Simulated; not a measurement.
# Two states of CrBrO

```
Cr O Br
1.0
     3.73738   -0.06056    0.01749
    -0.05067    3.21310   -0.03370
     0.03784   -0.08716    8.44326
Cr O Br
2 2 2
Direct
  0.23243 0.23496 0.10572
  0.74697 0.73852 0.89597
  0.24186 0.76601 0.96724
  0.74455 0.25035 0.04575
  0.25744 0.76174 0.31255
  0.74215 0.24659 0.68341
```

The numbers come from plane-wave PAW DFT: r2SCAN, with U = 7.56 eV and J = 0.57 eV on Cr d (all-electron-ortho-atomic projectors), 500 eV, 5×6×2 (shifted by 0.5, 0, 0 steps) k points, fermi-dirac occupations (width 0.1 eV). Nothing was relaxed.

State A: Cr1 up, Cr2 down (collinear spin). State B: Cr1 up, Cr2 up (collinear spin).

Q: Compare the two self-consistent states.

A: State B is lower by 6.6 meV an atom at zero smearing.

```csv
state,free energy (meV/atom),largest moment in a small sphere (μB),net moment (μB/cell),gap on mesh (eV),pressure (GPa),largest force (eV/Å)
A,6.6,2.47,0.00,3.00,14.1,2.62
B,0.0,2.50,6.00,2.71,14.1,2.62
```

Origin: a strained cell with displaced atoms, so it need not be a known compound. Caveats: an odd or shifted mesh can miss the band edges, so this level's true gap may be smaller; atoms or cell far from equilibrium.

Cost: of two timed runs behind this (inputs of 6 atoms), the shorter took 53 s of wall time and the longer 55 s, on one thread (processor not recorded). The program was a development build.
